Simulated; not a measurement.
All numbers below come from an electronic-structure code, DFT PBE, scalar-relativistic, plane waves, PAW. All cells share a 420 eV cutoff and Γ-centred k meshes spaced about 0.3 Å⁻¹ or finer (0.25 for metals, 2π included). No spin polarisation.

All energies are static (0 K, no zero-point motion).

Two relaxed structures of GeAs4:

A.

Space group I4/mmm (No. 139). a = 3.899 Å, b = 3.899 Å, c = 14.202 Å, α = 90.00°, β = 90.00°, γ = 90.00°
```
atom  site  symmetry       x       y       z
  Ge    2b     4/mmm  0.5000  0.5000  0.0000
  As    8g      2mm. 0.0000  0.5000  0.3471
```

B.

Space group Cmmm (No. 65). a = 3.514 Å, b = 10.806 Å, c = 6.893 Å, α = 90.00°, β = 90.00°, γ = 90.00°
| atom | site | symmetry | x | y | z |
| --- | --- | --- | --- | --- | --- |
| Ge | 2c | mmm | 0.5000 | 0.0000 | 0.5000 |
| As | 8n | m.. | 0.0000 | 0.3302 | 0.8020 |

Task: Which form is favoured at zero pressure, and by what margin per atom?

Result: A is lower, by 8 meV/atom. A has space group I4/mmm (No. 139), 21.6 Å³/atom and no gap on its mesh; B has space group Cmmm (No. 65), 26.2 Å³/atom and no gap. Counting As atoms around Ge (those within 1.25 times the shortest such distance or 1.15 times the sum of covalent radii, 1.27 where that leaves under three; the shortest distance is added where it exceeds 1.18 times the sum of covalent radii), A has Ge 8 from 2.9 Å and B has Ge 4. B holds As–As chains (shortest 2.47 Å); in A the shortest As–As distance is 2.76 Å, near bonding range too. The denser one is the lower, and pressure would at first widen the difference. Even the lower one lies +0.26 eV/atom against the reference forms of the elements (uncorrected), so neither is stable at this level. Both come from trial cells of a structure search, whose lowest cell (C2, 26.3 Å³/atom) lies 101 meV/atom below the lower of the two.

For metals, differences of a few meV/atom aren't resolved. Cells relaxed within their symmetry can be saddle points. Some types were kept out of the candidates beforehand, so the set may lack a known form.

Cost: 3 of the runs behind this (PBE cell relaxation; inputs of 5 atoms) took 1.9 to 7.5 min of wall time each, on 1 to 4 threads of AMD EPYC 7R43 (Zen 3). Launch command of the longest: `dft run input.yaml --threads 1 --pin off --max-ram 2560MiB --backend cpu --events-out ev --progress --plain --runs-dir out`. The hosts were shared with other jobs. The program was a development build.
